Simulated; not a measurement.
Structure: a 12-atom cell of Zr3SnO8 built on tetragonal HfO2 (relaxed group Pmm2), at its r2SCAN minimum. Space group Pmm2 (No. 25), orthorhombic; a = 3.576 Å, b = 7.219 Å, c = 5.293 Å in the conventional setting, 11.39 Å³ an atom. Around Zr lie 8 O at 2.06–2.41 Å; around Zr lie 8 O at 2.04–2.49 Å; around O lie 1 Sn at 2.02 Å and 3 Zr at 2.10–2.43 Å; around O lie 4 Zr at 2.08–2.41 Å; around O lie 4 Zr at 2.06–2.41 Å; around O lie 3 Zr at 2.05–2.40 Å and 1 Sn at 2.50 Å; around Sn lie 8 O at 2.02–2.50 Å; around O lie 2 Zr at 2.04 Å and 2 Sn at 2.44 Å (further sites aren't listed).

```xyz
12
Lattice="3.5762 0.0000 0.0000 0.0000 7.2187 0.0000 0.0000 0.0000 5.2926" Properties=species:S:1:pos:R:3 pbc="T T T"
Zr    1.7881    0.0000    2.6772
Zr    0.0000    5.4279    0.0048
O     1.7881    5.3916    1.6520
O     0.0000    0.0000    1.0565
O     0.0000    0.0000    3.6918
O     1.7881    5.4468    4.2919
Sn    1.7881    3.6094    2.6032
Zr    0.0000    1.7908    0.0048
O     1.7881    1.8271    1.6520
O     0.0000    3.6094    0.9375
O     0.0000    3.6094    3.5994
O     1.7881    1.7719    4.2919
```

4 runs of a plane-wave code on this cell differ in the functional (and in the settings that go with it). Levels are in eV from each run's valence top; v1 is the last filled band, c1 the first empty one.

Run A, mean stress -2.4 GPa (compression positive):
```
point     v4     v3     v2     v1    c1    c2
    Γ  -0.22  -0.17  -0.10  -0.07  4.44  6.14
    X  -0.49  -0.38  -0.22  -0.06  6.11  6.37
    S  -0.44  -0.28  -0.24   0.00  5.37  6.55
```

Run B, mean stress -2.4 GPa (compression positive):
```
point     v4     v3     v2     v1    c1    c2
    Γ  -0.22  -0.16  -0.10  -0.07  5.18  6.91
    X  -0.48  -0.38  -0.22  -0.06  6.89  7.14
    S  -0.44  -0.28  -0.24   0.00  6.13  7.33
```

Run C, mean stress 0.0 GPa (compression positive):
```
point     v4     v3     v2     v1    c1    c2
    Γ  -0.20  -0.15  -0.10  -0.08  3.46  5.01
    X  -0.44  -0.41  -0.20  -0.05  5.02  5.23
    S  -0.39  -0.27  -0.25   0.00  4.32  5.37
```

Run D, mean stress +5.0 GPa (compression positive):
```
point     v4     v3     v2     v1    c1    c2
    Γ  -0.20  -0.14  -0.09  -0.06  2.90  4.48
    X  -0.43  -0.42  -0.19  -0.05  4.46  4.73
    S  -0.38  -0.27  -0.25   0.00  3.75  4.86
```

Task: Match the runs to PBE, r2SCAN, HSE06, PBE0.

Result: A is HSE06, B is PBE0, C is r2SCAN, D is PBE. In order of the gap: PBE 2.90, r2SCAN 3.46, HSE06 4.44, PBE0 5.18 eV. The stress vanishes for r2SCAN, which relaxed the cell.

These are computed values for a spin-unpolarised cell that may be hypothetical; none is a measurement.

No spin-orbit coupling is included; it can move band edges with weight on the heavy atoms by tenths of an eV.

The stress of a hybrid is loosely converged in these runs.

The meshes of the hybrids are coarse, so their gaps aren't converged to the digits shown.

Wall times with 12 atoms in the input: PBE band structure, 8.4 s; r2SCAN single point, 12 s; PBE0 single point, 59 s; PBE relaxation, 69 s; HSE06 single point, 72 s; r2SCAN relaxation, 82 s. They ran on one NVIDIA H100 GPU, with 2 threads of AMD EPYC 7R13 (Zen 3). The times give a sense of scale, and aren't a controlled comparison. The hosts were shared, so the times are rough. The program was a development build.
